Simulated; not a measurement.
**Two states of VF3**

```
V F
1.0
     0.00000    3.96315    3.96315
     3.96315    0.00000    3.96315
     3.96315    3.96315    0.00000
V F
2 6
Direct
  0.00000 0.00000 0.00000
  0.50000 0.50000 0.50000
  0.75000 0.25000 0.25000
  0.25000 0.75000 0.75000
  0.25000 0.75000 0.25000
  0.75000 0.25000 0.75000
  0.25000 0.25000 0.75000
  0.75000 0.75000 0.25000
```

Method: r2SCAN; PAW, plane waves to 500 eV, 5×5×5 Γ-centred mesh, fermi-dirac occupations (width 0.0425 eV), atoms fixed.

State A: V1 up, V2 up (collinear spin). State B: V1 up, V2 down (collinear spin).

Task: Which state is lower, and how do they differ?

Result: State A is lower by 1.5 meV an atom at zero smearing.

```
state  free energy (meV/atom)  largest moment in a small sphere (μB)  net moment (μB/cell)  gap on mesh (eV)  pressure (GPa)  largest force (eV/Å)
    A                     0.0                                   1.58                  4.00              0.49            -7.6                  0.02
    B                     1.5                                   1.55                  0.00              0.94            -7.6                  0.01
```

Origin: a known structure type with other elements, at an estimated volume, so it need not be a known compound. Caveats: an odd or shifted mesh can miss the band edges, so this level's true gap may be smaller.

Of two timed runs behind this (inputs of 8 atoms), the shorter needed 3.9 min of wall time and the longer 4.8 min, on one thread (processor not recorded). Launch command: `dft run input.yaml --threads 1 --pin off --max-ram 2560MiB --backend cpu --events-out ev --progress --plain --runs-dir out`. The program was a development build.
